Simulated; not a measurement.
Input

```yaml
crystal:
  lattice:
    - [0.0, 2.0501672971, 2.0501672971]
    - [2.0501672971, 0.0, 2.0501672971]
    - [2.0501672971, 2.0501672971, 0.0]
  atoms:
    - { symbol: Au, position: [0.0, 0.0, 0.0] }
hamiltonian:
  xc: pbe
  pseudopotentials:
    kind: paw
    paw:
      Au: "pseudopotentials/Au.paw"
basis:
  ecutwfc: 420
  fft_grid_basis: typed
kpoints:
  mp_grid: { grid: [21, 21, 21], shift: [0, 0, 0] }
magnetization:
  spin_polarized: false
scf:
  occupations: { method: fermi_dirac, width: 0.1 }
output:
  stress: true
```

and its output:

```
Engine: dft, x86_64-unknown-linux-gnu
Pseudopotentials: kind: paw
Pseudopotential: Au, paw, valence charge 19, recommended cutoff 420 eV (normal) 
Functional definition: PBE
  parameter kappa = 0.804
  parameter beta = 0.06672455060314922
  exchange = pbe_x(kappa = kappa, mu = beta*pi^2/3)
  correlation = pbe_c(beta = beta)
Crystal: 1 atoms, lattice volume = 17.234 Å³
Basis set: ecut = 420 eV, 331 PW (Γ)
Bands: 14, of which v1, the nominal top of the filled ones, is band 10 counted from 1 (9 counted from 0)
Symmetry: 48 space group operations
Space group: Fm-3m (ITA 225), of the structure as read, at distance tolerance 2.6e-5 Å
k-points: 286 of 9261
Non-local potential: Au, projectors of the file, l = 0: 3, l = 1: 2, l = 2: 2, l = 3: 1
PAW form: soft (Blöchl's): semilocal exchange-correlation on the pseudo side does not see the compensation charge
PAW one-centre angular grid: Au, 590 points (default); XC on 64 Gauss nodes
Initial density: superposition of atomic densities (neutral atoms: chi_scale 0, normalization atom), corrected by the library's trained network
Initial wavefunctions: pseudopotential atomic-orbital guess
Functional: x = pbe(κ = 0.804, μ = 0.2195149727645171), c = pbe(β = 0.06672455060314922)
SCF iter   1: F=—  HF=-13149.316818 eV  |F-HF|=—  |Δ(HF+E_count)|=         —  Δρ=1.51e-3  dr2=6.08e-5  ethr=1.77e-3  ⟨swp⟩=4.7  Hψ=20206  notcnv=0
SCF iter   2: F=—  HF=-13149.317221 eV  |F-HF|=—  |Δ(HF+E_count)|=   4.03e-4  Δρ=8.55e-4  dr2=2.32e-5  ethr=3.20e-7  ⟨swp⟩=2.3  Hψ=9003  notcnv=0
SCF iter   3: F=—  HF=-13149.317314 eV  |F-HF|=—  |Δ(HF+E_count)|=   9.38e-5  Δρ=6.45e-5  dr2=4.17e-7  ethr=1.22e-7  ⟨swp⟩=2.0  Hψ=5573  notcnv=0
SCF iter   4: F=—  HF=-13149.317314 eV  |F-HF|=—  |Δ(HF+E_count)|=   1.92e-7  Δρ=4.20e-5  dr2=2.67e-7  ethr=2.20e-9  ⟨swp⟩=2.2  Hψ=6142  notcnv=0
iter 5 did not close the SCF: its close was put off for the readings that it lacked (scf_convergence_deferred on its scf_iter line)
SCF iter   5: F=-13149.317314 eV  HF=-13149.317314 eV  |F-HF|=2.53e-9  |Δ(HF+E_count)|=   8.66e-8  Δρ=5.89e-6  dr2=1.38e-9  ethr=1.40e-9  ⟨swp⟩=2.0  Hψ=5433  notcnv=0
SCF iter   6: F=-13149.317314 eV  HF=-13149.317314 eV  |F-HF|=3.64e-12  |Δ(HF+E_count)|=   2.70e-9  Δρ=8.19e-7  dr2=5.36e-11  ethr=7.25e-12  ⟨swp⟩=1.3  Hψ=12102  notcnv=0
SCF 1 converged in 6 iterations: F = -13149.317314 eV  dr2 = 5.36e-11
SCF converged after 6 iterations
Free energy (F): -13149.317314 eV
Harris-Foulkes:  -13149.317314 eV  (|F-HF|=3.64e-12)
Internal energy: -13149.307028 eV  (E = F + TS)
E sigma→0 (E₀):  -13149.312171 eV
Entropy (-TS):   -0.010286 eV (-10.286 meV/atom)
Fermi energy:    20.377144 eV
--- Per-component energies (eV) ---
  E_band       = -211.681328
  E_kinetic    = 604.929816
  E_local      = -1720.830860  (includes V_loc(G=0)·N_el)
  E_nonlocal   = 74.263825
  E_hartree    = 733.414901
  E_xc         = -228.101249
  E_vxc        = -275.369820  (∫ρ·V_xc dr)
  E_paw        = -9706.714767  (= ΣΔE_a)
  E_vpaw       = -361.505264  (= ΣTr[D̂ρ^β])
  E_aug_tail   = 0.001473  (compensation charges beyond the density's cutoff)
  E_ewald      = -2906.270169
  E_smearing   = -0.010286  (= −TS)
  E_closure    = 0.000000  (closes the sum)
  Σ components = -13149.317314   (vs F -13149.317314, Δ=0.00e0)
--- Stress (GPa, compression-positive) ---
        6.580412       0.000000       0.000000
       -0.000000       6.580412      -0.000000
        0.000000       0.000000       6.580412
  P = ⅓ Tr σ = 6.5804 GPa (65.804 kbar)
```

Cost: the PBE equation of state behind this took 4.3 s on one thread (processor not recorded). The program was a development build.
